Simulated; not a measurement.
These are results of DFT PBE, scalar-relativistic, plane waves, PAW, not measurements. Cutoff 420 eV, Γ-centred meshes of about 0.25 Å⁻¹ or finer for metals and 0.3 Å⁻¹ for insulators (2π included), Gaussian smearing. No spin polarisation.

These are static total energies at zero pressure.

Two relaxed structures of B5Ru3:

1.

```xyz
8
Lattice="2.9182 0.0000 0.0000 -1.4591 2.5272 0.0000 0.0000 0.0000 10.1076" Properties=species:S:1:pos:R:3 pbc="T T T"
B     0.0000    0.0000    6.4917
B     0.0000    1.6848    7.2415
B     0.0000    0.0000    3.6159
B     0.0000    1.6848    2.8661
B     1.4591    0.8424    0.0000
Ru    0.0000    0.0000    8.6787
Ru    0.0000    0.0000    1.4289
Ru    0.0000    1.6848    5.0538
```

2.

```xyz
8
Lattice="2.9229 0.0000 0.0000 -1.4614 2.5313 0.0000 0.0000 0.0000 10.0276" Properties=species:S:1:pos:R:3 pbc="T T T"
B     0.0000    0.0000    6.4437
B     0.0000    1.6875    7.2225
B     0.0000    0.0000    3.5839
B     0.0000    1.6875    2.8052
B     0.0000    1.6875    0.0000
Ru    0.0000    0.0000    1.4097
Ru    0.0000    0.0000    8.6179
Ru    0.0000    1.6875    5.0138
```

Question: Which would you expect to be lower, and how large is the difference?

Answer: Cell 2 is lower, by 57 meV/atom. Cell 1 has space group P-6m2 (No. 187), 9.3 Å³/atom and no gap on its mesh; cell 2 has space group P-6m2 (No. 187), 9.3 Å³/atom and no gap. Counting B atoms around Ru (those within 1.25 times the shortest such distance or 1.15 times the sum of covalent radii; a slash parts the counts of unlike sites), cell 1 and cell 2 both have Ru 7/8. Cell 1 and cell 2 both hold B–B nets. Both come from trial cells of a structure search.

Trial moments fell under 0.15 μB along the way in P-6m2; another start might hold them. With atoms moved at random, cell 1 and cell 2 came back.

Wall-clock times, where recorded: PBE single point (2 runs, 8 atoms), 17 s each on one thread; PBE cell relaxation (2 runs, 8 atoms), 91 s to 1.8 min each on one thread; PBE phonon run, 15 min on 3 threads. They ran on Arm Neoverse V2. Launch command of the longest: `dft run input.yaml --threads 3 --pin off --max-ram 7680MiB --backend cpu --events-out ev --progress --plain --runs-dir out`. This isn't a like-for-like benchmark. The hosts were shared with other jobs. The program was a development build.
